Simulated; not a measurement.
Relaxed sheet of SiC (a trial structure of the honeycomb type):

```
CELL_PARAMETERS angstrom
3.09121 0.00000 0.00000
-1.54561 2.67707 0.00000
0.00000 0.00000 28.00000
ATOMIC_POSITIONS crystal
C 0.33333 0.66667 0.50000
Si 0.66667 0.33333 0.50000
```

Theory: DFT PBE+D3(BJ), scalar-relativistic, plane waves, PAW. Settings: cutoff 420 eV, Γ-centred mesh 9×9×1 on the computed 2-atom cell, Gaussian smearing of 0.02 eV; no spin polarisation. The sheet is isolated along c (Coulomb cut-off).

Atoms relax at each strain; stress is positive in compression. Unstrained: gap 2.58 eV, thickness 0.000 Å.

Q: Which strain in the plane gives ΔE (meV/cell) = 216.1, σxx (N/m) = 11.56, σyy (N/m) = 11.56?

A: Biaxial strain of -4 %. Stress that grows in proportion gives ΔE = ½σεA, with A = 8.28 Å² unstrained and both stresses added, so ε is about -3.6 %; positive stress means squeezing. The gap is then 2.81 eV.

An odd mesh misses points on the zone edge, so a gap read on it can be too wide.

Wall times with 2 atoms in the input, where recorded: PBE+D3(BJ) relaxation (5 runs), 7.3 to 8 s each; PBE+D3(BJ) cell relaxation, 9.1 s. They ran on one thread (processor not recorded). The times give a sense of scale, and aren't a controlled comparison. The program was a development build.
